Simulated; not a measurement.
# Al3GaSb4: computed properties

Computed with DFT PBE, scalar-relativistic, plane waves, PAW.

Settings: cutoff 420 eV, Γ-centred mesh 6×6×6 on the computed 8-atom cell, Gaussian smearing of 0.02 eV; no spin polarisation.

The structure is relaxed at this level of theory with its symmetry kept, and needn't be the ground state of this composition.

Space group I-42m (No. 121), tetragonal, a = 6.222 Å, c = 12.445 Å. Around Al on a site of symmetry -42m lie 4 Sb at 2.70 Å; around Al on a site of symmetry -4 lie 4 Sb at 2.69 Å; around Ga lie 4 Sb at 2.69 Å; around Sb lie 1 Ga at 2.69 Å and 3 Al at 2.69–2.70 Å.

```json
{
 "Volume per atom": "203.2 bohr³",
 "Formation energy from the elements' standard states (uncorrected)": "-0.169 eV/atom",
 "Kohn–Sham band gap": "0.74 eV, indirect from Γ to X",
 "Orbital (Löwdin) character of the top 1 eV of the valence band": "Sb 5p 71 %, Al 3p 19 %, Ga 4p 8 %",
 "Orbital (Löwdin) character of the lowest 1 eV of the conduction band": "Sb 5p 27 %, Al 3p 23 %, Ga 4s 14 %, Sb 5s 12 %, Al 3s 10 %, unprojected 8 %",
 "Electron masses at the edge by direction of the standard setting (m_e; one valley, along these axes only; no spin-orbit coupling)": "x: 0.14; y: 0.14; z: 0.14",
 "Hole masses at the edge by direction of the standard setting (m_e; one valley, along these axes only; no spin-orbit coupling)": "x: 0.35, 0.18, 0.065; y: 0.35, 0.18, 0.065; z: 0.35, 0.35, 0.056",
 "Bader charge by site (e)": "Al (1 in the cell) 1.63, Al (2 in the cell) 1.63, Ga (1 in the cell) 0.35, Sb (4 in the cell) -1.31"
}
```

Spin-orbit coupling is left out, which matters for the bands of heavy elements.

The cell was found from a structure generator's guess, not taken from experiment. Kohn–Sham gaps at this level usually fall short of measured ones. Löwdin shares on free-atom orbitals overweight diffuse shells in the empty bands.

Wall time of the runs with 8 atoms in the input, where recorded: PBE cell relaxation, 2 min; PBE single point, 6.2 min. They ran on one thread of Intel Xeon Platinum 8259CL (Skylake/Cascade Lake). Launch command: `dft run input.yaml --threads 1 --pin off --max-ram 2560MiB --backend cpu --events-out ev --progress --plain --runs-dir out`. Each time covers all that its run computed. The hosts were shared with other jobs. The program was a development build.
